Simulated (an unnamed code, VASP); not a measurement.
# SiGe in VASP and in the unnamed code

```
Si Ge
1.0
     1.96200    1.13276    6.40034
    -1.96200    1.13276    6.40034
     0.00000   -2.26552    6.40034
Si Ge
2 2
Direct
  0.43883 0.43883 0.43883
  0.56117 0.56117 0.56117
  0.93597 0.93597 0.93597
  0.06403 0.06403 0.06403
```

Alike in both runs: task single point; functional PBE; k mesh 6 × 6 × 6; no spin polarisation.

|  | VASP | unnamed code |
| --- | --- | --- |
| version | VASP 6.6.1 | unnamed code |
| potentials or method | VASP PAW PBE potentials, release 64 (Si, Ge_d) | plane waves |
| plane-wave cutoff (eV) | 520 | 420 |
| occupations | methfessel-paxton of order 1, width 0.2 eV | cold, width 0.2 eV |
| valence electrons in the cell | 36 | 36 |

VASP gave:

* pressure (GPa): 2.2
* largest component of the traceless stress (GPa): 0.18
* rms of the force components (eV/Å): 0.035

Question: Which values does the unnamed code return?

Answer: Pressure (GPa): 2.3; largest component of the traceless stress (GPa): 0.21; rms of the force components (eV/Å): 0.035.

The unnamed code warned: «smearing_energy_in_gap».

A k mesh can miss the band edges.

How long it took:

|  | VASP | unnamed code |
| --- | --- | --- |
| wall time | not given | 1.7 s |
| run on | 1 core | 4 threads |
| processor | Intel Xeon 6975P-C (Granite Rapids) | Arm Neoverse N1 |
| launch command | `mpirun -np 1 vasp_std > vasp.out` | `dft run input.yaml --threads 4 --pin off --max-ram 3686MiB --backend cpu --events-out ev --progress --plain --runs-dir out` |

Each run was timed once on a host shared with other jobs, which can slow it. A time includes anything else that the run computed. The unnamed code was a development build.
